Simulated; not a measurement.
input.yaml

```yaml
crystal:
  lattice:
    - [3.4137403829, 0.0, 0.0]
    - [-1.7068701914, 2.9563858935, 0.0]
    - [0.0, 0.0, 5.5391757733]
  atoms:
    - { symbol: Sc, position: [0.3333333333, 0.6666666667, 0.25], spin: 0.449 }
    - { symbol: Sc, position: [0.6666666667, 0.3333333333, 0.75], spin: 0.449 }
hamiltonian:
  xc: r2scan
  pseudopotentials:
    kind: paw
    paw:
      Sc: "pseudopotentials/Sc.paw"
basis:
  ecutwfc: 500
  fft_grid_basis: typed
kpoints:
  mp_grid: { grid: [18, 18, 10], shift: [0, 0, 0] }
magnetization:
  spin_polarized: true
scf:
  occupations: { method: fermi_dirac, width: 0.05 }
output:
  stress: true
```

Terminal output

```
Engine: dft, aarch64-unknown-linux-gnu
Pseudopotentials: kind: paw
Pseudopotential: Sc, paw, valence charge 11, recommended cutoff 500 eV (meta_gga) 
Functional definition: r2SCAN
  parameter k0 = 0.174
  parameter k1 = 0.065
  parameter a1 = 4.9479
  exchange = r2scan_x(k0 = k0, k1 = k1, a1 = a1)
  correlation = r2scan_c
Crystal: 2 atoms, lattice volume = 55.903 Å³
Basis set: ecut = 500 eV, 1389 PW (Γ), exchange–correlation on 100×100×180 points (64 copies of the dense FFT grid, shifted against one another)
Bands: 16, of which v1, the nominal top of the filled ones, is band 11 counted from 1 (10 counted from 0)
Symmetry: 24 space group operations
Space group: P63/mmc (ITA 194), of the structure as read, at distance tolerance 3.8e-5 Å
Magnetic group: BNS 194.263 (UNI 1493), of the structure as read, at distance tolerance 3.8e-5 Å
k-points: 222 of 3240
Non-local potential: Sc, projectors of the file, l = 0: 3, l = 1: 2, l = 2: 3, l = 3: 1
PAW form: soft (Blöchl's): semilocal exchange-correlation on the pseudo side does not see the compensation charge
PAW frozen core: Sc, regenerated for the run's functional (the file was generated under x = pbe(κ = 0.804, μ = 0.2195149727645171), c = pbe(β = 0.06672455060314922))
PAW one-centre angular grid: Sc, 590 points (default); XC on 160 Gauss nodes
Initial density: superposition of atomic densities (chi_scale 0.1, normalization cell)
Starting moments: Σ|m| = 0.898 μB on 2 of 2 sites
Initial wavefunctions: pseudopotential atomic-orbital guess
Functional: x = r2scan, c = r2scan; τ floored in thin density (d = 2e-4 eV/Å³)
iter 1 solved again at ethr=3.08e-3 eV; its pass at ethr=3.10e-3 eV (dr2=6.77e-1 eV) is discarded
SCF iter   1: F=—  HF=-4281.166896 eV  |F-HF|=—  |Δ(HF+E_count)|=         —  Δρ=2.27e-2 (↑2.27e-2 ↓7.56e-3)  dr2=6.58e-1  dr2_τ=3.00e-3  dr2_m=3.81e-2  M=0.754 μB ∫|m|=0.754 μB  β_m=1.00  ethr=3.08e-3  ⟨swp⟩=1.8  Hψ=40478  notcnv=0
Mixer restart at iter 1: flushing history
spin=Collinear: Kerker preconditioning applied to the charge; magnetization (m = ρ↑ − ρ↓) channel mixes plain (no charge-response kernel on spin).
SCF iter   2: F=—  HF=-4281.177719 eV  |F-HF|=—  |Δ(HF+E_count)|=   1.08e-2  Δρ=1.12e-2 (↑1.12e-2 ↓1.07e-2)  dr2=3.72e-1  dr2_τ=4.98e-4  dr2_m=4.76e-3  M=0.961 μB ∫|m|=0.961 μB  β_m=0.30  ethr=2.99e-3  ⟨swp⟩=2.1  Hψ=10385  notcnv=0  κ⁻¹=1.0e0(r=1)
SCF iter   3: F=—  HF=-4281.041912 eV  |F-HF|=—  |Δ(HF+E_count)|=   1.36e-1  Δρ=1.12e-2 (↑7.67e-3 ↓1.12e-2)  dr2=7.09e-2  dr2_τ=6.29e-4  dr2_m=3.62e-2  M=1.123 μB ∫|m|=1.125 μB  β_m=1.00  ethr=1.69e-3  ⟨swp⟩=2.6  Hψ=12418  notcnv=0  κ⁻¹=4.7e-2(r=2)
SCF iter   4: F=—  HF=-4281.086472 eV  |F-HF|=—  |Δ(HF+E_count)|=         —  Δρ=2.99e-3 (↑2.99e-3 ↓2.38e-3)  dr2=1.26e-2  dr2_τ=7.13e-5  dr2_m=1.09e-3  M=1.107 μB ∫|m|=1.113 μB  β_m=1.00  ethr=3.22e-4  ⟨swp⟩=2.5  Hψ=13921  notcnv=0  defer=9
Mixer restart at iter 4: flushing history
SCF iter   5: F=—  HF=-4281.099055 eV  |F-HF|=—  |Δ(HF+E_count)|=   1.26e-2  Δρ=2.16e-3 (↑2.16e-3 ↓2.08e-3)  dr2=7.64e-3  dr2_τ=1.04e-4  dr2_m=6.85e-4  M=1.200 μB ∫|m|=1.207 μB  β_m=1.00  ethr=5.73e-5  ⟨swp⟩=2.0  Hψ=10834  notcnv=0  defer=9  κ⁻¹=1.0e0(r=1)
SCF iter   6: F=—  HF=-4281.114410 eV  |F-HF|=—  |Δ(HF+E_count)|=   1.54e-2  Δρ=8.88e-4 (↑8.01e-4 ↓8.88e-4)  dr2=1.52e-3  dr2_τ=1.98e-5  dr2_m=3.41e-5  M=1.357 μB ∫|m|=1.371 μB  β_m=1.00  ethr=3.47e-5  ⟨swp⟩=2.4  Hψ=12248  notcnv=0  defer=9  κ⁻¹=6.3e-2(r=2)
SCF iter   7: F=—  HF=-4281.117619 eV  |F-HF|=—  |Δ(HF+E_count)|=   3.21e-3  Δρ=5.66e-4 (↑5.66e-4 ↓5.61e-4)  dr2=5.84e-4  dr2_τ=7.40e-6  dr2_m=4.06e-5  M=1.362 μB ∫|m|=1.379 μB  β_m=1.00  ethr=6.91e-6  ⟨swp⟩=2.0  Hψ=8466  notcnv=0  defer=9  κ⁻¹=2.0e-2(r=3)
SCF iter   8: F=—  HF=-4281.119409 eV  |F-HF|=—  |Δ(HF+E_count)|=   1.79e-3  Δρ=1.84e-4 (↑1.62e-4 ↓1.84e-4)  dr2=3.42e-5  dr2_τ=5.28e-7  dr2_m=5.83e-6  M=1.328 μB ∫|m|=1.346 μB  β_m=1.00  ethr=2.65e-6  ⟨swp⟩=2.3  Hψ=12753  notcnv=0  defer=9  κ⁻¹=9.5e-4(r=4)
SCF iter   9: F=—  HF=-4281.119443 eV  |F-HF|=—  |Δ(HF+E_count)|=   3.45e-5  Δρ=1.24e-4 (↑1.20e-4 ↓1.24e-4)  dr2=8.96e-6  dr2_τ=3.17e-7  dr2_m=4.70e-6  M=1.332 μB ∫|m|=1.349 μB  β_m=1.00  ethr=1.56e-7  ⟨swp⟩=2.0  Hψ=10076  notcnv=0  defer=9  κ⁻¹=2.3e-4(r=5)
SCF iter  10: F=—  HF=-4281.119477 eV  |F-HF|=—  |Δ(HF+E_count)|=   3.41e-5  Δρ=5.19e-5 (↑3.49e-5 ↓5.19e-5)  dr2=1.98e-6  dr2_τ=4.07e-8  dr2_m=4.52e-7  M=1.340 μB ∫|m|=1.358 μB  β_m=1.00  ethr=4.07e-8  ⟨swp⟩=2.0  Hψ=11877  notcnv=0  defer=9  κ⁻¹=4.9e-5(r=6)
SCF iter  11: F=—  HF=-4281.119487 eV  |F-HF|=—  |Δ(HF+E_count)|=   9.21e-6  Δρ=2.12e-5 (↑1.81e-5 ↓2.12e-5)  dr2=6.88e-7  dr2_τ=1.55e-8  dr2_m=1.06e-8  M=1.343 μB ∫|m|=1.361 μB  β_m=1.00  ethr=8.99e-9  ⟨swp⟩=2.0  Hψ=11373  notcnv=0  defer=9  κ⁻¹=1.4e-5(r=7)
SCF iter  12: F=—  HF=-4281.119489 eV  |F-HF|=—  |Δ(HF+E_count)|=   2.31e-6  Δρ=8.85e-6 (↑8.85e-6 ↓8.09e-6)  dr2=1.19e-7  dr2_τ=2.14e-9  dr2_m=1.04e-8  M=1.343 μB ∫|m|=1.360 μB  β_m=1.00  ethr=3.13e-9  ⟨swp⟩=2.9  Hψ=11858  notcnv=0  defer=9  κ⁻¹=4.7e-6(r=8)
SCF iter  13: F=—  HF=-4281.119490 eV  |F-HF|=—  |Δ(HF+E_count)|=   7.27e-7  Δρ=4.00e-6 (↑3.68e-6 ↓4.00e-6)  dr2=8.94e-9  dr2_τ=2.75e-10  dr2_m=4.05e-9  M=1.342 μB ∫|m|=1.360 μB  β_m=1.00  ethr=5.43e-10  ⟨swp⟩=2.2  Hψ=11901  notcnv=0  defer=9  κ⁻¹=1.2e-6(r=8)
SCF iter  14: F=—  HF=-4281.119489 eV  |F-HF|=—  |Δ(HF+E_count)|=   1.61e-7  Δρ=2.31e-6 (↑2.31e-6 ↓2.07e-6)  dr2=4.43e-9  dr2_τ=1.05e-10  dr2_m=8.42e-10  M=1.343 μB ∫|m|=1.360 μB  β_m=1.00  ethr=4.06e-11  ⟨swp⟩=2.0  Hψ=12274  notcnv=0  defer=9  κ⁻¹=1.1e-6(r=8)
SCF iter  15: F=-4281.119489 eV  HF=-4281.119489 eV  |F-HF|=2.63e-9  |Δ(HF+E_count)|=   4.64e-8  Δρ=1.08e-6 (↑1.08e-6 ↓9.15e-7)  dr2=1.29e-9  dr2_τ=1.88e-11  dr2_m=2.50e-10  M=1.343 μB ∫|m|=1.361 μB  ethr=2.02e-11  ⟨swp⟩=1.0  Hψ=21167  notcnv=0
SCF 1 converged in 15 iterations: F = -4281.119489 eV  dr2 = 1.29e-9
this state was not tested for a lower state beside it, because the mixer in use, unlike msr1, does not test its closes by its own steps (another_mixer; see scf.mixing.algorithm and scf.lower_state_search)
SCF converged after 15 iterations
Magnetization: 1.3429 μB (11.6714 up, 10.3286 down)
Absolute magnetization: 1.3606 μB (∫|ρ↑−ρ↓|, with the PAW one-centre terms)
Spin contamination: 0.0241 ħ² per cell (⟨S²⟩ above its minimum at these occupations)
Per-site moments (μB) at R_I (Å): [(0.4542654257825921, 1.4022062568519877), (0.4542654257825924, 1.4022062568519877)]
Free energy (F): -4281.119489 eV
Harris-Foulkes:  -4281.119489 eV  (|F-HF|=2.63e-9)
Internal energy: -4281.103779 eV  (E = F + TS)
E sigma→0 (E₀):  -4281.111634 eV
Entropy (-TS):   -0.015711 eV (-7.855 meV/atom)
Fermi energy:    8.086707 eV
--- Per-component energies (eV) ---
  E_band       = -395.161975
  E_kinetic    = 516.312296
  E_local      = -1780.931904  (includes V_loc(G=0)·N_el)
  E_nonlocal   = 162.751504
  E_hartree    = 605.313758
  E_xc         = -198.587095
  E_vxc        = -280.616363  (∫ρ·V_xc dr)
  E_paw        = -1927.348914  (= ΣΔE_a)
  E_vpaw       = -241.901077  (= ΣTr[D̂ρ^β])
  E_aug_tail   = 0.000010  (compensation charges beyond the density's cutoff)
  E_vtau       = 18.596979  (kinetic-family band-sum trace: ∫τ·v_τ [+ j·A + Jᵃ·Aᵃ] dr)
  E_ewald      = -1658.136450
  E_core_change = -0.476984  (= ΣΔE_core)
  E_smearing   = -0.015711  (= −TS)
  E_closure    = 0.000000  (closes the sum)
  Σ components = -4281.119489   (vs F -4281.119489, Δ=0.00e0)
--- Stress (GPa, compression-positive) ---
       -5.391391      -0.000000       0.000000
        0.000000      -5.391391      -0.000000
        0.000000      -0.000000      -5.195550
  P = ⅓ Tr σ = -5.3261 GPa (-53.261 kbar)
```

A run of the r2SCAN equation of state behind this (2 atoms in its input) needed 18 s of wall time on 4 threads (processor not recorded). The program was a development build.
